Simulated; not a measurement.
# Pa: a line through a two-coordinate scan

One line of a two-coordinate grid on Pa (I4/mmm, No. 139; 1 atom in the cell): volume per atom is varied, at c/a of the conventional cell = 0.879.

Method: DFT PBE, scalar-relativistic, plane waves, PAW.

18 further runs of the same task are left out: 1 for a known fault of the program, 17 set aside as unsound or not needed.

### 1 The starting structure

The structure is tetragonal, space group I4/mmm (No. 139). The conventional cell has a = 3.935 Å, b = 3.935 Å, c = 3.193 Å, α = 90.00°, β = 90.00°, γ = 90.00°. Pa (site symmetry 4/mmm) is surrounded by 10 Pa at 3.19 to 3.21 Å.

Structure file:

```cif
data_structure
_symmetry_space_group_name_H-M 'P 1'
_symmetry_Int_Tables_number 1
_cell_length_a 3.2076
_cell_length_b 3.2076
_cell_length_c 3.2076
_cell_angle_alpha 104.339
_cell_angle_beta 104.339
_cell_angle_gamma 120.310
_cell_volume 24.71
loop_
_atom_site_label
_atom_site_type_symbol
_atom_site_fract_x
_atom_site_fract_y
_atom_site_fract_z
_atom_site_occupancy
Pa1 Pa 0.00000 0.00000 0.00000 1
```

This cell was relaxed beforehand with the same method: volume 24.71 Å³/atom, gap on the mesh none (metal).

### 2 The scan

The energy is mapped over volume and the cell's shape.

- volume per atom: 7 values from 23.88 to 28.87 Å³
- c/a of the conventional cell: 7 values from 0.749 to 0.879

Nothing else is relaxed (symmetry fixes all fractional coordinates). Energies count from the relaxed crystal. Points are written as (first, second).

### 3 Grid point (23.88 Å³, 0.879)

File input.yaml:

```yaml
crystal:
  lattice:
    - [-1.8937300866, 1.8937300866, 1.6647781191]
    - [1.8937300866, -1.8937300866, 1.6647781191]
    - [1.8937300866, 1.8937300866, -1.6647781191]
  atoms:
    - { symbol: Pa, position: [0.0, 0.0, 0.0] }
basis:
  ecutwfc: 420
kpoints:
  mp_grid: { grid: [20, 20, 20] }
hamiltonian:
  xc: pbe
scf:
  occupations: { method: gaussian, width: 0.15 }
output:
  forces: true
  stress: true
  eigenvalues: true
```

On the command line:

```sh
$ dft run input.yaml --threads 2 --pin off --max-ram 5120MiB --backend cpu --events-out ev --progress --plain --runs-dir out
```

The log of the run, shortened:

```text
Warning: RAYON_NUM_THREADS=2 ignored (pool sized by the plan → 2); use --threads N
band count auto-derived: 16 (N_el = 13.0; filled up to band 7; 11 by the electrons, moments and atoms)
[...]
Pseudopotentials: kind: paw
Pseudopotential: Pa, paw, valence charge 13, recommended cutoff 420 eV (normal), Pa.paw
Functional definition: PBE
[...]
Crystal: 1 atoms, lattice volume = 23.881 Å³
Basis set: ecut = 420 eV, 473 PW (Γ), exchange–correlation on 48×48×48 points (8 copies of the dense FFT grid, shifted against one another)
Bands: 16, of which v1, the nominal top of the filled ones, is band 7 counted from 1 (6 counted from 0)
Symmetry: 16 space group operations
Space group: I4/mmm (ITA 139), of the structure as read, at distance tolerance 2.9e-5 Å
k-points: 641 of 8000
[...]
SCF iter   1: F=—  HF=-13647.756015 eV  |F-HF|=—  |Δ(HF+E_count)|=         —  Δρ=1.12e-2  dr2=1.13e-2  ethr=1.77e-3  ⟨swp⟩=5.5  Hψ=57153  notcnv=0
[...]
SCF iter   6: F=-13647.760806 eV  HF=-13647.760806 eV  |F-HF|=2.32e-9  |Δ(HF+E_count)|=  2.58e-10  Δρ=4.10e-6  dr2=3.37e-9  ethr=9.86e-11  ⟨swp⟩=5.6  Hψ=40612  notcnv=0
[...]
SCF converged after 6 iterations
Free energy (F): -13647.760806 eV
[...]
E sigma→0 (E₀):  -13647.747626 eV
Entropy (-TS):   -0.026360 eV (-26.360 meV/atom)
Fermi energy:    21.051836 eV
[...]
--- Forces (eV/Å), atoms counted from 1 ---
  atom   1  Pa    -0.00000000     0.00000000     0.00000000
[...]
--- Stress (GPa, compression-positive) ---
        8.395921       0.000000      -0.000000
        0.000000       8.395921      -0.000000
        0.000000      -0.000000      -4.795786
  P = ⅓ Tr σ = 3.9987 GPa (39.987 kbar)
--- Band table (eV; the first three rows and the last of 641) ---
  k-point 0: bands = ["-20.8431", "4.7656", "4.7656", "5.0120", "16.4734", "20.6561", "20.6561", "21.3397", "21.4188", "23.1729", "23.1729", "23.6544", "23.6544", "23.8658", "24.1671", "24.7244"]
[...]
```

Run time: 10 s. Hardware: 2 threads of Intel Xeon Platinum 8488C (Sapphire Rapids), shared host; peak memory 0.56 GiB.

That is 64 meV/atom from the zero.

### 4 The run at (26.38 Å³, 0.879)

File input.yaml:

```yaml
crystal:
  lattice:
    - [-1.9574833001, 1.9574833001, 1.7208235691]
    - [1.9574833001, -1.9574833001, 1.7208235691]
    - [1.9574833001, 1.9574833001, -1.7208235691]
  atoms:
    - { symbol: Pa, position: [0.0, 0.0, 0.0] }
basis:
  ecutwfc: 420
kpoints:
  mp_grid: { grid: [20, 20, 20] }
hamiltonian:
  xc: pbe
scf:
  occupations: { method: gaussian, width: 0.15 }
output:
  forces: true
  stress: true
  eigenvalues: true
```

On the command line:

```sh
$ dft run input.yaml --threads 2 --pin off --max-ram 5120MiB --backend cpu --events-out ev --progress --plain --runs-dir out
```

The log of the run, shortened:

```text
Warning: RAYON_NUM_THREADS=2 ignored (pool sized by the plan → 2); use --threads N
band count auto-derived: 16 (N_el = 13.0; filled up to band 7; 11 by the electrons, moments and atoms)
[...]
Pseudopotentials: kind: paw
Pseudopotential: Pa, paw, valence charge 13, recommended cutoff 420 eV (normal), Pa.paw
Functional definition: PBE
[...]
Crystal: 1 atoms, lattice volume = 26.375 Å³
Basis set: ecut = 420 eV, 537 PW (Γ), exchange–correlation on 48×48×48 points (8 copies of the dense FFT grid, shifted against one another)
Bands: 16, of which v1, the nominal top of the filled ones, is band 7 counted from 1 (6 counted from 0)
Symmetry: 16 space group operations
Space group: I4/mmm (ITA 139), of the structure as read, at distance tolerance 3.0e-5 Å
k-points: 641 of 8000
[...]
SCF iter   1: F=—  HF=-13647.739480 eV  |F-HF|=—  |Δ(HF+E_count)|=         —  Δρ=1.02e-2  dr2=6.58e-3  ethr=1.77e-3  ⟨swp⟩=5.6  Hψ=56225  notcnv=0
[...]
SCF iter   6: F=-13647.746282 eV  HF=-13647.746282 eV  |F-HF|=3.20e-8  |Δ(HF+E_count)|=   8.86e-8  Δρ=1.67e-5  dr2=5.74e-8  ethr=7.69e-10  ⟨swp⟩=7.7  Hψ=36848  notcnv=0
[...]
SCF converged after 6 iterations
Free energy (F): -13647.746282 eV
[...]
E sigma→0 (E₀):  -13647.732202 eV
Entropy (-TS):   -0.028161 eV (-28.161 meV/atom)
Fermi energy:    18.926527 eV
[...]
--- Forces (eV/Å), atoms counted from 1 ---
  atom   1  Pa    -0.00000000     0.00000000     0.00000000
[...]
--- Stress (GPa, compression-positive) ---
       -1.547084       0.000000      -0.000000
        0.000000      -1.547084      -0.000000
       -0.000000      -0.000000     -12.290417
  P = ⅓ Tr σ = -5.1282 GPa (-51.282 kbar)
--- Band table (eV; the first three rows and the last of 641) ---
  k-point 0: bands = ["-22.9857", "2.1539", "2.1539", "2.3589", "14.2099", "18.6731", "18.6731", "19.2425", "19.3439", "20.7259", "20.7259", "21.3282", "21.3582", "21.3582", "21.5679", "22.4041"]
[...]
```

Run time: 11 s. Hardware: 2 threads of Intel Xeon Platinum 8488C (Sapphire Rapids), shared host; peak memory 0.56 GiB.

On the map this point reads 78 meV/atom.

### 5 The run at (27.21 Å³, 0.879)

File input.yaml:

```yaml
crystal:
  lattice:
    - [-1.9778293051, 1.9778293051, 1.7387097421]
    - [1.9778293051, -1.9778293051, 1.7387097421]
    - [1.9778293051, 1.9778293051, -1.7387097421]
  atoms:
    - { symbol: Pa, position: [0.0, 0.0, 0.0] }
basis:
  ecutwfc: 420
kpoints:
  mp_grid: { grid: [20, 20, 20] }
hamiltonian:
  xc: pbe
scf:
  occupations: { method: gaussian, width: 0.15 }
output:
  forces: true
  stress: true
  eigenvalues: true
```

On the command line:

```sh
$ dft run input.yaml --threads 2 --pin off --max-ram 5120MiB --backend cpu --events-out ev --progress --plain --runs-dir out
```

The log of the run, shortened:

```text
Warning: RAYON_NUM_THREADS=2 ignored (pool sized by the plan → 2); use --threads N
band count auto-derived: 16 (N_el = 13.0; filled up to band 7; 11 by the electrons, moments and atoms)
[...]
Pseudopotentials: kind: paw
Pseudopotential: Pa, paw, valence charge 13, recommended cutoff 420 eV (normal), Pa.paw
Functional definition: PBE
[...]
Crystal: 1 atoms, lattice volume = 27.206 Å³
Basis set: ecut = 420 eV, 537 PW (Γ), exchange–correlation on 48×48×48 points (8 copies of the dense FFT grid, shifted against one another)
Bands: 16, of which v1, the nominal top of the filled ones, is band 7 counted from 1 (6 counted from 0)
Symmetry: 16 space group operations
Space group: I4/mmm (ITA 139), of the structure as read, at distance tolerance 3.0e-5 Å
k-points: 641 of 8000
[...]
SCF iter   1: F=—  HF=-13647.706883 eV  |F-HF|=—  |Δ(HF+E_count)|=         —  Δρ=1.02e-2  dr2=6.75e-3  ethr=1.77e-3  ⟨swp⟩=5.6  Hψ=55886  notcnv=0
[...]
SCF iter   6: F=-13647.713883 eV  HF=-13647.713883 eV  |F-HF|=4.53e-9  |Δ(HF+E_count)|=   2.56e-8  Δρ=8.05e-6  dr2=1.09e-8  ethr=7.48e-10  ⟨swp⟩=6.1  Hψ=40837  notcnv=0
[...]
SCF converged after 6 iterations
Free energy (F): -13647.713883 eV
[...]
E sigma→0 (E₀):  -13647.699356 eV
Entropy (-TS):   -0.029054 eV (-29.054 meV/atom)
Fermi energy:    18.298994 eV
[...]
--- Forces (eV/Å), atoms counted from 1 ---
  atom   1  Pa    -0.00000000     0.00000000     0.00000000
[...]
--- Stress (GPa, compression-positive) ---
       -3.961723       0.000000       0.000000
        0.000000      -3.961723      -0.000000
        0.000000      -0.000000     -13.992290
  P = ⅓ Tr σ = -7.3052 GPa (-73.052 kbar)
--- Band table (eV; the first three rows and the last of 641) ---
  k-point 0: bands = ["-23.6297", "1.3876", "1.3876", "1.5822", "13.5631", "18.0816", "18.0816", "18.6185", "18.7318", "20.0063", "20.0063", "20.5833", "20.6811", "20.6811", "20.8058", "21.7167"]
[...]
```

Wall time 9.2 s (2 threads of Intel Xeon Platinum 8488C (Sapphire Rapids), shared host); peak memory 0.58 GiB.

That is 111 meV/atom from the zero.

### 6 Grid point (28.04 Å³, 0.879)

File input.yaml:

```yaml
crystal:
  lattice:
    - [-1.997788858, 1.997788858, 1.7562561851]
    - [1.997788858, -1.997788858, 1.7562561851]
    - [1.997788858, 1.997788858, -1.7562561851]
  atoms:
    - { symbol: Pa, position: [0.0, 0.0, 0.0] }
basis:
  ecutwfc: 420
kpoints:
  mp_grid: { grid: [20, 20, 20] }
hamiltonian:
  xc: pbe
scf:
  occupations: { method: gaussian, width: 0.15 }
output:
  forces: true
  stress: true
  eigenvalues: true
```

On the command line:

```sh
$ dft run input.yaml --threads 2 --pin off --max-ram 5120MiB --backend cpu --events-out ev --progress --plain --runs-dir out
```

The log of the run, shortened:

```text
Warning: RAYON_NUM_THREADS=2 ignored (pool sized by the plan → 2); use --threads N
band count auto-derived: 16 (N_el = 13.0; filled up to band 7; 11 by the electrons, moments and atoms)
[...]
Pseudopotentials: kind: paw
Pseudopotential: Pa, paw, valence charge 13, recommended cutoff 420 eV (normal), Pa.paw
Functional definition: PBE
[...]
Crystal: 1 atoms, lattice volume = 28.038 Å³
Basis set: ecut = 420 eV, 537 PW (Γ), exchange–correlation on 48×48×48 points (8 copies of the dense FFT grid, shifted against one another)
Bands: 16, of which v1, the nominal top of the filled ones, is band 7 counted from 1 (6 counted from 0)
Symmetry: 16 space group operations
Space group: I4/mmm (ITA 139), of the structure as read, at distance tolerance 3.0e-5 Å
k-points: 641 of 8000
[...]
SCF iter   1: F=—  HF=-13647.663866 eV  |F-HF|=—  |Δ(HF+E_count)|=         —  Δρ=1.02e-2  dr2=7.13e-3  ethr=1.77e-3  ⟨swp⟩=5.6  Hψ=55444  notcnv=0
[...]
SCF iter   6: F=-13647.671022 eV  HF=-13647.671022 eV  |F-HF|=5.85e-9  |Δ(HF+E_count)|=   4.16e-8  Δρ=8.99e-6  dr2=1.41e-8  ethr=7.69e-10  ⟨swp⟩=7.6  Hψ=44612  notcnv=0
[...]
SCF converged after 6 iterations
Free energy (F): -13647.671022 eV
[...]
E sigma→0 (E₀):  -13647.655949 eV
Entropy (-TS):   -0.030145 eV (-30.145 meV/atom)
Fermi energy:    17.705410 eV
[...]
--- Forces (eV/Å), atoms counted from 1 ---
  atom   1  Pa     0.00000000     0.00000000     0.00000000
[...]
--- Stress (GPa, compression-positive) ---
       -6.023646       0.000000       0.000000
        0.000000      -6.023646      -0.000000
        0.000000       0.000000     -15.407443
  P = ⅓ Tr σ = -9.1516 GPa (-91.516 kbar)
--- Band table (eV; the first three rows and the last of 641) ---
  k-point 0: bands = ["-24.2431", "0.6651", "0.6651", "0.8502", "12.9602", "17.5195", "17.5195", "18.0264", "18.1531", "19.3269", "19.3269", "19.8805", "20.0410", "20.0410", "20.0875", "21.0652"]
[...]
```

Wall time 10 s (2 threads of Intel Xeon Platinum 8488C (Sapphire Rapids), shared host); peak memory 0.58 GiB.

On the map this point reads 154 meV/atom.

### 7 Grid point (28.87 Å³, 0.879)

Edit input.yaml of step 6 so:

```diff
@@ -2,5 +2,5 @@
   lattice:
-    - [-1.997788858, 1.997788858, 1.7562561851]
-    - [1.997788858, -1.997788858, 1.7562561851]
-    - [1.997788858, 1.997788858, -1.7562561851]
+    - [-2.0173340692, 2.0173340692, 1.7734383802]
+    - [2.0173340692, -2.0173340692, 1.7734383802]
+    - [2.0173340692, 2.0173340692, -1.7734383802]
   atoms:
```

On the command line:

```sh
$ dft run input.yaml --threads 2 --pin off --max-ram 5120MiB --backend cpu --events-out ev --progress --plain --runs-dir out
```

The log of the run, shortened:

```text
Warning: RAYON_NUM_THREADS=2 ignored (pool sized by the plan → 2); use --threads N
band count auto-derived: 16 (N_el = 13.0; filled up to band 7; 11 by the electrons, moments and atoms)
[...]
Pseudopotentials: kind: paw
Pseudopotential: Pa, paw, valence charge 13, recommended cutoff 420 eV (normal), Pa.paw
Functional definition: PBE
[...]
Crystal: 1 atoms, lattice volume = 28.869 Å³
Basis set: ecut = 420 eV, 569 PW (Γ), exchange–correlation on 48×48×48 points (8 copies of the dense FFT grid, shifted against one another)
Bands: 16, of which v1, the nominal top of the filled ones, is band 7 counted from 1 (6 counted from 0)
Symmetry: 16 space group operations
Space group: I4/mmm (ITA 139), of the structure as read, at distance tolerance 3.1e-5 Å
k-points: 641 of 8000
[...]
SCF iter   1: F=—  HF=-13647.612126 eV  |F-HF|=—  |Δ(HF+E_count)|=         —  Δρ=1.02e-2  dr2=7.55e-3  ethr=1.77e-3  ⟨swp⟩=5.7  Hψ=54826  notcnv=0
[...]
SCF iter   6: F=-13647.619402 eV  HF=-13647.619402 eV  |F-HF|=6.44e-9  |Δ(HF+E_count)|=   6.37e-8  Δρ=9.65e-6  dr2=1.65e-8  ethr=7.69e-10  ⟨swp⟩=7.7  Hψ=45249  notcnv=0
[...]
SCF converged after 6 iterations
Free energy (F): -13647.619402 eV
[...]
E sigma→0 (E₀):  -13647.603695 eV
Entropy (-TS):   -0.031413 eV (-31.413 meV/atom)
Fermi energy:    17.144400 eV
[...]
--- Forces (eV/Å), atoms counted from 1 ---
  atom   1  Pa     0.00000000     0.00000000     0.00000000
[...]
--- Stress (GPa, compression-positive) ---
       -7.778347       0.000000       0.000000
        0.000000      -7.778347       0.000000
       -0.000000      -0.000000     -16.574250
  P = ⅓ Tr σ = -10.7103 GPa (-107.103 kbar)
--- Band table (eV; the first three rows and the last of 641) ---
  k-point 0: bands = ["-24.8266", "-0.0159", "-0.0159", "0.1609", "12.3983", "16.9860", "16.9860", "17.4650", "17.6063", "18.6861", "18.6861", "19.2181", "19.4108", "19.4362", "19.4362", "20.4485"]
[...]
```

Wall time 9 s (2 threads of Intel Xeon Platinum 8488C (Sapphire Rapids), shared host); peak memory 0.59 GiB.

Energy on the map's scale: 205 meV/atom.

### 8 The line in numbers

```
volume per atom (Å³)  step  energy (meV/atom)  slope (meV/atom per Å³)  pressure (GPa)
               23.88     3                 64                      −25             4.0
               24.71     –                 53                       −3             0.5
               25.54     –                 58                       16            −2.6
               26.38     4                 78                       32            −5.1
               27.21     5                111                       46            −7.3
               28.04     6                154                       57            −9.2
               28.87     7                205                       67           −10.7
```

Energies count from the relaxed crystal. Rows without a step come from runs not printed here or follow by symmetry. Slopes come from the forces (and the stress, where the cell changes), not from differences of energies.

**Reading.** The lowest point of the line is at 24.71 Å³, 53 meV/atom from the zero. Energies and slopes round the minimum, fitted together, put the minimum at 24.829 Å³, with a curvature of about 24 meV/atom per (Å³)². V·d²E/dV² there is about 95 GPa, a bulk modulus under this line's constraint. The highest point computed, at 28.87 Å³, lies 153 meV/atom above the lowest. This is one cut through a surface in two coordinates; the map's lowest point lies off it. Spin-orbit coupling is left out for Pa.
